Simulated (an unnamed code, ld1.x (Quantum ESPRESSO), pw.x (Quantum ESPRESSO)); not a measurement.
pw.x on sc P: one setting changed

Potential: norm-conserving RRKJ (Kleinman–Bylander form), ld1.x (Quantum ESPRESSO) 7.5, LDA (PW92); core [Ne], reference 3s2 3p3; waves: 3s (bound): rc 1.60 bohr; 3p (bound): rc 1.35 bohr; 3d channel at 0.15 Ry: rc 1.20 bohr; local part: all-electron potential smoothed inside 1.05 bohr (lloc = -1); core correction: none; rho0 0.001.

The reference run (k-mesh 14³, cutoffs 85/340 Ry, Fermi–Dirac 0.01 Ry, mixing_beta 0.4, conv_thr 1e-9, no spin) gives -0.54 GPa at 14.035 Å³/atom, where all-electron LAPW gives 0.49 GPa. This run, with its own iteration cap, changes electron_maxstep to 4, a wrong or extreme entry chosen on purpose.

```
&control
  calculation='scf', prefix='x', pseudo_dir='./', outdir='./tmp', tstress=.true., disk_io='none'
/
&system
  ibrav=0, nat=1, ntyp=1, ecutwfc=85, ecutrho=340, nbnd=9,
  occupations='smearing', smearing='fd', degauss=0.01
/
&electrons
  conv_thr=1e-09, mixing_beta=0.4, electron_maxstep=4
/
ATOMIC_SPECIES
P 1.0 P.UPF
CELL_PARAMETERS angstrom
  2.41214904 0.00000000 0.00000000
  0.00000000 2.41214904 0.00000000
  0.00000000 0.00000000 2.41214904
ATOMIC_POSITIONS crystal
P 0.0000 0.0000 0.0000
K_POINTS automatic
14 14 14 0 0 0
```

```bash
pw.x < P.scf.in > P.scf.out
```

Q: How does the run end?

A: It does not reach self-consistency within its iteration cap.

```
Message from routine setup:
     using ibrav=0 with symmetry is DISCOURAGED, use correct ibrav instead
     lattice parameter (alat)  =       4.5583  a.u.
     unit-cell volume          =      94.7129 (a.u.)^3
     number of electrons       =         5.00
     number of Kohn-Sham states=            9
     kinetic-energy cutoff     =      85.0000  Ry
     charge density cutoff     =     340.0000  Ry
     scf convergence threshold =      1.0E-09
     Exchange-correlation= PW
     number of k points=   120  Fermi-Dirac smearing, width (Ry)=  0.0100
     iteration #  1     ecut=    85.00 Ry     beta= 0.40
     total energy              =     -13.26192954 Ry
     estimated scf accuracy    <       0.00615549 Ry
     iteration #  2     ecut=    85.00 Ry     beta= 0.40
     total energy              =     -13.26167287 Ry
     estimated scf accuracy    <       0.00209531 Ry
     iteration #  3     ecut=    85.00 Ry     beta= 0.40
     total energy              =     -13.26169290 Ry
     estimated scf accuracy    <       0.00000448 Ry
     iteration #  4     ecut=    85.00 Ry     beta= 0.40
     total energy              =     -13.26169505 Ry
     estimated scf accuracy    <       0.00000004 Ry
     convergence NOT achieved after   4 iterations: stopping
     Message from routine punch:
     Nothing written, as per user request (disk_io='none')
```

The run took about 10 s on one core of a shared host (Neoverse-V1, 64 threads, 495 GiB, load 27).
